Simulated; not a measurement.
# What moves the pressure of AgCl?

```yaml
crystal:
  lattice:
    - [0.00000, 2.80520, 2.80520]
    - [2.80520, 0.00000, 2.80520]
    - [2.80520, 2.80520, 0.00000]
  atoms:
    - { symbol: Ag, position: [0.00000, 0.00000, 0.00000] }
    - { symbol: Cl, position: [0.50000, 0.50000, 0.50000] }
```

Atoms are numbered in the order listed.

The structure comes from a relaxation in the same program, started in the rocksalt type, and has space group Fm-3m. Whether it is a known phase or the ground state wasn't checked.

All numbers below come from DFT, PBE, all-electron LAPW, scalar-relativistic.

Sampling and basis: a Γ-centred 12×12×12 k mesh, Fermi–Dirac smearing of 0.08 eV, basis error target 0.5 meV/atom, no spin polarisation.

In this reference run the pressure is 0.0 GPa (positive in compression). Each change below is made alone, on the same k mesh, with fractional coordinates held unless an atom is moved; x, y and z are the Cartesian axes.

Q: Order the changes by the shift of the pressure, most negative first.
A. functional r2scan
B. atom 1 (Ag) moved by (0.0354, 0.0354, 0.0000) Å
C. functional pbesol
D. volume scaled by 0.98
E. no relativity
F. functional lda

A: F (-6.8 GPa), C (-4.0 GPa), A (-1.6 GPa), B (0.0 GPa), D (+0.9 GPa), E (+1.8 GPa).

Run times: 7 timed runs behind this (inputs of 2 atoms) took 14 to 29 s of wall time each (median 16 s), on one thread of Arm Neoverse V1 (where recorded). Some hosts were shared with other jobs. The program was a development build.
